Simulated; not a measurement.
SnS under strain — ³³S nuclear quadrupole resonance

Cell: an entry of the Crystallography Open Database (COD), relaxed with PBE at fixed cell and then changed (z stretched by 1 %, ions relaxed).

```
CELL_PARAMETERS angstrom
11.32000 0.00000 0.00000
0.00000 4.05000 0.00000
0.00000 0.00000 4.28442
ATOMIC_POSITIONS crystal
Sn 0.12124 0.25000 0.11009
Sn 0.37876 0.75000 0.61009
Sn 0.62124 0.25000 0.38991
Sn 0.87876 0.75000 0.88991
S 0.85200 0.25000 0.47863
S 0.64800 0.75000 0.97863
S 0.35200 0.25000 0.02137
S 0.14800 0.75000 0.52137
```

Atom numbers follow the list; atoms alike are taken as one site, whose name carries the number of the first.

All values are calculated (DFT, PBE, plane waves and PAW, scalar-relativistic, 420 eV cutoff, Γ-centred 4×11×10 k-points, Fermi–Dirac smearing 0.02 eV), not measured.

³³S: I = 3/2, Q = -69.40 mb (year-2017 value). Static lattice, zero field.

Question: Predict the zero-field ³³S lines of each site.

Answer: For I = 3/2 there is one line, ν = (|C_Q|/2)(1 + η²/3)^½.

```json
{"site": "S", "atoms": "5, 6, 7, 8", "V_zz (10²¹ V/m²)": "-2.97", "C_Q (MHz)": "4.98", "η": "0.05", "line frequencies (MHz)": "2.49"}
```

Without spin–orbit coupling (the program notes it for Sn) the gradients can shift by some per cent, and by up to a factor of two, as the program warns.

Run time: the run behind this (8 atoms in its input) took 2.4 min (wall time) on one thread of Intel Xeon Platinum 8488C (Sapphire Rapids), with a peak memory of 1.1 GiB. The command was `dft run input.yaml --threads 1 --pin off --max-ram 3072MiB --backend cpu --events-out ev --progress --plain --runs-dir out`. The host was shared, and the program was a development build.
